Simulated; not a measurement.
**Trial structures of HfPdSe4: starts and ends**

Theory: DFT PBE, scalar-relativistic, plane waves, PAW. Settings: cutoff 420 eV, Γ-centred meshes spaced at most about 0.3 Å⁻¹, and about 0.25 Å⁻¹ or finer for metals (2π included), Gaussian smearing. No spin polarisation in the final relaxations.

Each guess was relaxed in cell and atoms at zero pressure, within the symmetry of its start. Temperature and zero-point effects are left out. Coordination counts Se atoms around Hf and Pd (those within 1.25 times the shortest such distance or 1.15 times the sum of covalent radii; a plus sign parts nearer from farther groups; the shortest distance is added where it is long for a bond).

```csv
guess,made from,start group,V start (Å³/atom),end group,V end (Å³/atom),coordination at the end,gap on mesh (eV),E over the lowest end (meV/atom)
1,MnFeSn4 type,I422,21.8,I422,20.1,"Hf 8, Pd 8",0,369
2,TaTiTe4 type,P-3m1,24.8,P-3m1,27.3,"Hf 6, Pd 6",0.56,0
3,TbInCu4 type,F-43m,22.1,F-43m,20.3,"Hf 12, Pd 12 from 3.3 Å",0,1323
4,CeAlNi4 type,Cmmm,23.9,Cmmm,25.5,"Hf 6, Pd 4",0,861
5,RbAlF4 type,P4/mmm,19.9,?,?,?,?,?
```

Guess 5 as it starts:

```cif
data_structure
_symmetry_space_group_name_H-M 'P4/mmm'
_symmetry_Int_Tables_number 123
_cell_length_a 4.1097
_cell_length_b 4.1097
_cell_length_c 7.0700
_cell_angle_alpha 90.000
_cell_angle_beta 90.000
_cell_angle_gamma 90.000
_cell_volume 119.41
loop_
_atom_site_label
_atom_site_type_symbol
_atom_site_symmetry_multiplicity
_atom_site_Wyckoff_symbol
_atom_site_fract_x
_atom_site_fract_y
_atom_site_fract_z
_atom_site_occupancy
Hf1 Hf 1 d 0.50000 0.50000 0.50000 1
Pd1 Pd 1 a 0.00000 0.00000 0.00000 1
Se1 Se 2 h 0.50000 0.50000 0.78163 1
Se2 Se 2 e 0.50000 0.00000 0.50000 1
```

Question: Predict the end of this guess and its energy over the lowest end.

Answer: It ends in space group P4/mmm (No. 123), with a = 5.057 Å, c = 7.806 Å, 33.3 Å³/atom and no gap. It lies 1.09 eV/atom over the lowest end, above guess 4 and below guess 3. Counting Se atoms around Hf and Pd, this end has Hf 6, Pd 8+8 from 3.8 Å and the lowest (guess 2) has Hf 6, Pd 6. This end holds Se–Se pairs (shortest 2.49 Å); in the lowest (guess 2) the shortest Se–Se distance is 3.38 Å.

```cif
data_structure
_symmetry_space_group_name_H-M 'P4/mmm'
_symmetry_Int_Tables_number 123
_cell_length_a 5.0574
_cell_length_b 5.0574
_cell_length_c 7.8060
_cell_angle_alpha 90.000
_cell_angle_beta 90.000
_cell_angle_gamma 90.000
_cell_volume 199.66
loop_
_atom_site_label
_atom_site_type_symbol
_atom_site_symmetry_multiplicity
_atom_site_Wyckoff_symbol
_atom_site_fract_x
_atom_site_fract_y
_atom_site_fract_z
_atom_site_occupancy
Hf1 Hf 1 d 0.50000 0.50000 0.50000 1
Pd1 Pd 1 a 0.00000 0.00000 0.00000 1
Se1 Se 2 h 0.50000 0.50000 0.84021 1
Se2 Se 2 e 0.50000 0.00000 0.50000 1
```

Formation energies are uncorrected and refer to the elements' standard structures at the same level.

Question: Is the lowest end bound against the elements?

Answer: Yes: its formation energy is −0.798 eV/atom. Whether it is stable depends on the other phases of the system, which aren't compared here.

No dispersion correction is applied, so the spacing and binding between layers, chains or molecules are poorly described (P-3m1, Cmmm), and this can change margins and order among such cells. These runs have no spin–orbit coupling, which can matter for Hf. Kohn–Sham gaps at this level usually fall short of measured ones. The reference form of Se is held partly by dispersion forces, which this level lacks. Cells relaxed within their symmetry can be saddle points. A lower structure may well exist outside this small set. Some structure types and database cells were kept out of the candidates from the start, so a known form may be missing.

Time and hardware: 5 of the runs behind this (PBE cell relaxation; inputs of 6 atoms) needed 33 s to 2.1 min of wall time each (median 94 s), on one thread of AMD EPYC 9R45 (Zen 5). Launch command: `dft run input.yaml --threads 1 --pin off --max-ram 2560MiB --backend cpu --events-out ev --progress --plain --runs-dir out`. The hosts were shared, so the times are rough. The program was a development build.
